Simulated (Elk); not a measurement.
# V: other settings in Elk

Aim: repeat a run on V with other settings (nxoapwlo 1) and see what moves. The runs shown use Elk.

Computed with Elk 11.2.3 with local patches (DFT, PBE, all-electron APW+lo, Dirac cores, scalar-relativistic bands, unless a step's input says otherwise).

1 further run of the same task is left out (it didn't finish). Runs told in other sessions of the task aren't counted.

## Step 1: The system as given

The structure is trigonal, space group P-3m1 (No. 164). The conventional cell has a = 4.239 Å, b = 4.239 Å, c = 16.461 Å, α = 90.00°, β = 90.00°, γ = 120.00°. V (site symmetry 3m) has 1 V at 2.19 Å in its first shell of neighbours. V (site symmetry -3m) is surrounded by 12 V at 2.54 to 2.87 Å.

Structure file:

```
CELL_PARAMETERS angstrom
4.23854 0.00000 0.00000
-2.11927 3.67068 0.00000
0.00000 0.00000 16.46080
ATOMIC_POSITIONS crystal
V 0.83333 0.16667 0.40871
V 0.16667 0.83333 0.45852
V 0.50000 0.50000 0.50000
V 0.83333 0.16667 0.54148
V 0.16667 0.83333 0.59129
```

Elk's input and logs are in atomic units (hartree, bohr).

Atoms are numbered in the order of the input: V1, V2, V3, V4, V5.

## Step 2: Reference

Contents of elk.in:

```
tasks
  0
  41
  31
  115

xctype
  20

rgkmax
  7.0

gmaxvr
  12.0

lmaxapw
  8

lmaxo
  6

lmaxi
  3

nrmtscf
  1.5

nempty
  6

epspot
  1e-06

epsengy
  1e-05

maxscl
  120

lradstp
  4

swidth
  0.00184

tshift
  .false.

sppath
  './'

avec
  8.00967675319 -0.00000000006 0.00000000000
  -4.00483837655 6.93658354440 0.00000000000
  0.00000000000 0.00000000000 31.10640379224

atoms
  1
  'V.in'
  5
  0.833333333333 0.166666666667 0.408705248649   0.000 0.000 0.000
  0.166666666667 0.833333333333 0.458523270697   0.000 0.000 0.000
  0.500000000000 0.500000000000 0.499999999484   0.000 0.000 0.000
  0.833333333333 0.166666666667 0.541476728010   0.000 0.000 0.000
  0.166666666667 0.833333333333 0.591294753160   0.000 0.000 0.000

ngridk
  8 8 1

plot1d
  2 120
  0.1300000000 0.2900000000 0.0000000000
  0.1300000000 0.2900000000 1.0000000000
```

The species files are Elk's own, with the muffin-tin radius (rmt) typed in their fifth line:

```
V.in: 0.417029E-06    1.9800    44.9609    500    : rminsp, rmt, rmaxsp, nrmt
```

Run with:

```bash
> OMP_NUM_THREADS=2 elk
```

From INFO.OUT, the last loop alone:

```text
┌──────────────────┐
│ Loop number : 23 │
└──────────────────┘

Energies :
 Fermi                       :     0.95242228348343E-02
 sum of occupied eigenvalues :     -2800.2730155159
 electron kinetic            :      4796.2507094069
 core electron kinetic       :      4379.3373283776
 Coulomb                     :     -9315.5271229246
 Coulomb potential           :     -7302.0889739752
 nuclear-nuclear             :      1516.6776041662
 electron-nuclear            :     -14369.286357360
 Hartree                     :      3537.0816302692
 Madelung                    :     -5664.4826359370
 xc potential                :     -294.43475094750
 exchange                    :     -222.02628414273
 correlation                 :     -5.0789093415513
 electron entropic           :    -0.16484634898161E-02
 total energy                :     -4746.3832554654

Density of states at Fermi energy :    153.1341528
 (states/Hartree/unit cell)

Estimated indirect band gap :   0.7696245245E-03
 from k-point 10 to k-point 6
Estimated direct band gap   :   0.9681959197E-02
 at k-point 9

Charges :
 core                        :    50.00000000
 valence                     :    65.00000000
 interstitial                :    11.47434395
 muffin-tins (core leakage)
  species : 1 (V)
   atom 1                    :    20.69674446     ( -0.7089940830E-06)
   atom 2                    :    20.75786186     ( -0.7089850911E-06)
   atom 3                    :    20.61644341     ( -0.7091363656E-06)
   atom 4                    :    20.75786186     ( -0.7089850911E-06)
   atom 5                    :    20.69674446     ( -0.7089940830E-06)
 total in muffin-tins        :    103.5256561
 total calculated charge     :    115.0005077
 total charge                :    115.0000000
 error                       :   0.5077006988E-03

┌──────────────────────────────┐
│ Self-consistent loop stopped │
└──────────────────────────────┘

Wrote STATE.OUT
```

Wall time 2.4 min (2 threads of Arm Neoverse V1, shared host); peak memory 0.27 GiB.

In short: no gap; Vzz V1 3.07 (η = 0.00), V2 6.25 (η = 0.00), V3 3.60 (η = 0.00) (10²¹ V/m²).

## Step 3: With nxoapwlo 1

elk.in, as its differences from that of step 2:

```diff
@@ -2,5 +2,2 @@
   0
-  41
-  31
-  115
 
@@ -45,2 +42,5 @@
 
+nxoapwlo
+  1
+
 tshift
@@ -68,6 +68 @@
   8 8 1
-
-plot1d
-  2 120
-  0.1300000000 0.2900000000 0.0000000000
-  0.1300000000 0.2900000000 1.0000000000
```

Species files: radii unchanged.

Run with:

```bash
> OMP_NUM_THREADS=2 elk
```

stdout:

```text
┌─────────────────────────────────┐
│ Elk code version 11.2.3 started │
└─────────────────────────────────┘

Info(readinput): the functional depends on the density's gradient
 twice the muffin-tin radial points are taken where nrmtscf is not given

┌──────────────────┐
│ Current task : 0 │
└──────────────────┘

┌──────────────────┐
│ Elk code stopped │
└──────────────────┘
```

INFO.OUT:

```text
┌─────────────────────────┐
│ Elk code version 11.2.3 │
└─────────────────────────┘

All units are atomic (Hartree, Bohr, etc.)

┌─────────────────────────────────────────────────┐
│ Ground-state run starting from atomic densities │
└─────────────────────────────────────────────────┘

Lattice vectors :
   8.009676753     -0.6000000000E-10   0.000000000
  -4.004838377       6.936583544       0.000000000
   0.000000000       0.000000000       31.10640379

Reciprocal lattice vectors :
  0.7844492981      0.4529020134      -0.000000000
  0.6785322715E-11  0.9058040269      -0.000000000
  -0.000000000      -0.000000000      0.2019900902

Unit cell volume      :    1728.265323
Brillouin zone volume :   0.1435255398

Muffin-tin inner radius fraction :   0.1000000000E-01

Nuclei treated as point charges

Species : 1 (V)
 parameters loaded from : V.in
 name : vanadium
 nuclear charge    :   -23.00000000
 electronic charge :    23.00000000
 atomic mass :    92860.67382
 muffin-tin radius :    1.980000000
 number of radial points in muffin-tin :    749
 inner part over the whole radius :   0.9650110721E-02
 number on inner part of muffin-tin    :    529
 approximate nuclear radius :   0.6897515165E-04
 number of mesh points to nuclear radius :    262
 atomic positions (lattice), magnetic fields (Cartesian) :
  1 :  -0.16666667  0.16666667  0.40870525    0.00000000  0.00000000  0.00000000
  2 :   0.16666667 -0.16666667  0.45852327    0.00000000  0.00000000  0.00000000
  3 :   0.50000000  0.50000000  0.50000000    0.00000000  0.00000000  0.00000000
  4 :  -0.16666667  0.16666667 -0.45852327    0.00000000  0.00000000  0.00000000
  5 :   0.16666667 -0.16666667 -0.40870525    0.00000000  0.00000000  0.00000000

Total number of atoms per unit cell :    5
Total muffin-tin volume :    162.5751579
 ratio of muffin-tin to unit cell volume :   0.9406840239E-01

Spin treatment :
 spin-unpolarised

Number of Bravais lattice symmetries :   24
Number of crystal symmetries         :   12
Crystal has inversion symmetry
Real symmetric eigensolver will be used

k-point grid :      8     8     1
k-point offset :    0.000000000       0.000000000       0.000000000
k-point set is reduced with full crystal symmetry group
Total number of k-points :       10

Muffin-tin radius times maximum |G+k| :    7.000000000
 using average radius
Maximum |G+k| for APW functions       :    3.535353535
Maximum (1/2)|G+k|²                   :    6.249362310
Maximum |G| for potential and density :    12.00000000
Constant for pseudocharge density :    6
 order of it for each species :   13
 order of it for pair densities of each species (exact exchange by exxq0 0: 13) :   10
Radial integration step length :    4

G-vector grid sizes :     32    32   120
Number of G-vectors :    50519

Maximum angular momentum used for
 APW functions            :    8
 outer part of muffin-tin :    6
 inner part of muffin-tin :    3

Total nuclear charge    :   -115.0000000
Total core charge       :    50.00000000
Total valence charge    :    65.00000000
Total excess charge     :    0.000000000
Total electronic charge :    115.0000000

Effective Wigner radius, rₛ :    1.530880609

Number of empty states         :     30
Total number of valence states :     63
Total number of core states    :     50

Third-order local-orbitals added for an l without core states : T
Total number of local-orbitals :     90

Exchange-correlation functional :     20     0     0
 Perdew-Burke-Ernzerhof, Phys. Rev. Lett. 77, 3865 (1996)
 gradient requirement :    1
 generalised gradient approximation (GGA)

Smearing type :    3
 Fermi-Dirac
Smearing width :   0.1840000000E-02
Effective electronic temperature (K) :    581.0260456

Mixing type :    3
 Broyden mixing, J. Phys. A: Math. Gen. 17, L317 (1984)

Kohn-Sham potential initialised from atomic data

┌──────────────────────────────┐
│ Self-consistent loop started │
└──────────────────────────────┘

┌─────────────────┐
│ Loop number : 1 │
└─────────────────┘

Energies :
 Fermi                       :    -0.15449655391047
 sum of occupied eigenvalues :     -2819.0408235751
 electron kinetic            :      4784.8614600176
 core electron kinetic       :      4379.6752229762
 Coulomb                     :     -9311.4735205334
 Coulomb potential           :     -7245.1293430414
 nuclear-nuclear             :      1516.6776041662
 electron-nuclear            :     -14417.941268909
 Hartree                     :      3589.7901442094
 Madelung                    :     -5688.9088490127
 xc potential                :     -358.77294055129
 exchange                    :     -222.13945042356
 correlation                 :     -5.1267684005502
 electron entropic           :    -0.19375061491965E-02
 total energy                :     -4753.8802168460

Density of states at Fermi energy :    188.1909668
 (states/Hartree/unit cell)

Estimated indirect band gap :   0.2352227084E-02
 from k-point 8 to k-point 10
Estimated direct band gap   :   0.1045454567E-01
 at k-point 9

Charges :
 core                        :    50.00000000
 valence                     :    65.00000000
 interstitial                :    11.35185175
 muffin-tins (core leakage)
  species : 1 (V)
   atom 1                    :    19.84715530     ( -0.7087655707E-06)
   atom 2                    :    21.59041224     ( -0.7085920899E-06)
   atom 3                    :    20.77301318     ( -0.7086401137E-06)
   atom 4                    :    21.59041224     ( -0.7085920899E-06)
   atom 5                    :    19.84715530     ( -0.7087655707E-06)
 total in muffin-tins        :    103.6481482
 total calculated charge     :    115.0006877
 total charge                :    115.0000000
 error                       :   0.6877125639E-03

┌─────────────────┐
│ Loop number : 2 │
└─────────────────┘

Energies :
 Fermi                       :    -0.14896851781030
 sum of occupied eigenvalues :     -2818.3963879298
 electron kinetic            :      4784.7547433052
 core electron kinetic       :      4379.4973040200
 Coulomb                     :     -9311.6563924174
 Coulomb potential           :     -7248.8123808868
 nuclear-nuclear             :      1516.6776041662
 electron-nuclear            :     -14414.623022736
 Hartree                     :      3586.2890261523
 Madelung                    :     -5687.2502019740
 xc potential                :     -354.33875034825
 exchange                    :     -222.10823513457
 correlation                 :     -5.1251029909497
 electron entropic           :    -0.19593139334493E-02
 total energy                :     -4754.1369465516

Density of states at Fermi energy :    191.7050668
 (states/Hartree/unit cell)

Estimated indirect band gap :   0.2410344571E-02
 from k-point 1 to k-point 10
Estimated direct band gap   :   0.1115777523E-01
 at k-point 9

Charges :
 core                        :    50.00000000
 valence                     :    65.00000000
 interstitial                :    11.37551108
 muffin-tins (core leakage)
  species : 1 (V)
   atom 1                    :    19.97013015     ( -0.7087962217E-06)
   atom 2                    :    21.47189790     ( -0.7085742251E-06)
   atom 3                    :    20.74043282     ( -0.7086474181E-06)
   atom 4                    :    21.47189790     ( -0.7085742251E-06)
   atom 5                    :    19.97013015     ( -0.7087962217E-06)
 total in muffin-tins        :    103.6244889
 total calculated charge     :    115.0006990
 total charge                :    115.0000000
 error                       :   0.6989832238E-03

RMS change in Kohn-Sham potential (target) :   0.5563412743     (  0.1000000000E-05)
Absolute change in total energy (target)   :   0.2567297056     (  0.1000000000E-04)

[... loops left out ...]

┌──────────────────┐
│ Loop number : 25 │
└──────────────────┘

Energies :
 Fermi                       :     0.11584730084878E-01
 sum of occupied eigenvalues :     -2800.4786445426
 electron kinetic            :      4795.7042385520
 core electron kinetic       :      4379.5098617777
 Coulomb                     :     -9314.9708247449
 Coulomb potential           :     -7301.8121487579
 nuclear-nuclear             :      1516.6776041662
 electron-nuclear            :     -14368.284564702
 Hartree                     :      3536.6361357905
 Madelung                    :     -5664.0647503659
 xc potential                :     -294.37073433663
 exchange                    :     -222.01190818215
 correlation                 :     -5.0813811127102
 electron entropic           :    -0.16567957723720E-02
 total energy                :     -4746.3615322835

Density of states at Fermi energy :    153.9154088
 (states/Hartree/unit cell)

Estimated indirect band gap :   0.7345051731E-03
 from k-point 10 to k-point 6
Estimated direct band gap   :   0.9618930189E-02
 at k-point 9

Charges :
 core                        :    50.00000000
 valence                     :    65.00000000
 interstitial                :    11.51032062
 muffin-tins (core leakage)
  species : 1 (V)
   atom 1                    :    20.68895397     ( -0.7090806609E-06)
   atom 2                    :    20.75108658     ( -0.7090639773E-06)
   atom 3                    :    20.60959829     ( -0.7092142482E-06)
   atom 4                    :    20.75108658     ( -0.7090639773E-06)
   atom 5                    :    20.68895397     ( -0.7090806609E-06)
 total in muffin-tins        :    103.4896794
 total calculated charge     :    115.0006294
 total charge                :    115.0000000
 error                       :   0.6294068498E-03

RMS change in Kohn-Sham potential (target) :   0.2059889466E-07 (  0.1000000000E-05)
Absolute change in total energy (target)   :   0.8746507774E-05 (  0.1000000000E-04)

Convergence targets achieved

┌──────────────────┐
│ Loop number : 26 │
└──────────────────┘

Energies :
 Fermi                       :     0.11584728599601E-01
 sum of occupied eigenvalues :     -2800.4786445588
 electron kinetic            :      4795.7042374133
 core electron kinetic       :      4379.5098615155
 Coulomb                     :     -9314.9708243867
 Coulomb potential           :     -7301.8121480277
 nuclear-nuclear             :      1516.6776041662
 electron-nuclear            :     -14368.284564711
 Hartree                     :      3536.6361361583
 Madelung                    :     -5664.0647503728
 xc potential                :     -294.37073394446
 exchange                    :     -222.01190814416
 correlation                 :     -5.0813811130749
 electron entropic           :    -0.16567957684864E-02
 total energy                :     -4746.3615330263

Density of states at Fermi energy :    153.9154067
 (states/Hartree/unit cell)

Estimated indirect band gap :   0.7345052043E-03
 from k-point 10 to k-point 6
Estimated direct band gap   :   0.9618930231E-02
 at k-point 9

Charges :
 core                        :    50.00000000
 valence                     :    65.00000000
 interstitial                :    11.51032066
 muffin-tins (core leakage)
  species : 1 (V)
   atom 1                    :    20.68895387     ( -0.7090810676E-06)
   atom 2                    :    20.75108666     ( -0.7090638832E-06)
   atom 3                    :    20.60959827     ( -0.7092149144E-06)
   atom 4                    :    20.75108666     ( -0.7090638832E-06)
   atom 5                    :    20.68895387     ( -0.7090810676E-06)
 total in muffin-tins        :    103.4896793
 total calculated charge     :    115.0006294
 total charge                :    115.0000000
 error                       :   0.6294068609E-03

┌──────────────────────────────┐
│ Self-consistent loop stopped │
└──────────────────────────────┘

Wrote STATE.OUT
```

Wall time 3.2 min (2 threads of Arm Neoverse V1, shared host); peak memory 0.31 GiB.

Result: no gap.

## Step 4: Comparison

| run | total energy (Ha) | Vzz V1 (10²¹ V/m²) | Vzz V2 (10²¹ V/m²) | Vzz V3 (10²¹ V/m²) | sphere charge V1 (e) | sphere charge V2 (e) |
| --- | --- | --- | --- | --- | --- | --- |
| reference (PBE) | -4746.3833 | 3.07 | 6.25 | 3.60 | 20.697 | 20.758 |
| changed (PBE) | -4746.3615 | – | – | – | 20.689 | 20.751 |

## Step 5: Outcome

| quantity | value |
| --- | --- |
| change of total energy | +118.2 meV/atom |
| largest change of a sphere charge | 0.008 e |
| gap | none → none |

The total energy moves by +118.2 meV/atom, so one of the two runs is far from converged in its basis. Sphere charges move by at most 0.008 e.
